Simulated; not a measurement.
## Kick test of a cell of Ti5WN6

The cell was found from a structure generator's guess, not taken from experiment.

Method: DFT PBE, scalar-relativistic, plane waves, PAW. Plane waves to 420 eV, a k mesh through Γ of 12×12×4 on the computed 12-atom cell and Gaussian smearing (0.10 eV); no spin polarisation.

The cell below (12 atoms, space group P-3m1 (No. 164)) is relaxed within its symmetry.

```
CELL_PARAMETERS angstrom
2.99712 0.00000 0.00000
-1.49856 2.59558 0.00000
0.00000 0.00000 14.93178
ATOMIC_POSITIONS crystal
Ti 0.66667 0.33333 0.67302
Ti 0.33333 0.66667 0.32698
Ti 0.66667 0.33333 0.16458
Ti 0.00000 0.00000 0.00000
Ti 0.33333 0.66667 0.83542
W 0.00000 0.00000 0.50000
N 0.33333 0.66667 0.58852
N 0.66667 0.33333 0.41148
N 0.00000 0.00000 0.24754
N 0.33333 0.66667 0.08199
N 0.66667 0.33333 0.91801
N 0.00000 0.00000 0.75246
```

For the test it was strained at random (σ = 1.5 % a component), the atoms were moved at random (σ = 0.05 Å), and all was relaxed again on a coarse 12×12×2 mesh (in the run’s order of axes) with 0.20 eV smearing, with no symmetry imposed.

These runs have no spin–orbit coupling, which can matter for W.

Question: Does it come back?

Answer: It returns, within 1 meV/atom of the unmoved cell on that mesh and with the same symmetry when read at 0.1 Å. So it is stable against the distortions that fit this cell and that this random move excites. Modes that don't fit the cell aren't tested.

Wall-clock times with 12 atoms in the input, where recorded: PBE single point, 4.6 s; PBE cell relaxation (2 runs), 64 s to 4.4 min each. They ran on 4 threads of Arm Neoverse V1. Launch command: `dft run input.yaml --threads 4 --pin off --max-ram 8192MiB --backend cpu --events-out ev --progress --plain --runs-dir out`. The times give a sense of scale, and aren't a controlled comparison. The hosts were shared with other jobs. The program was a development build.
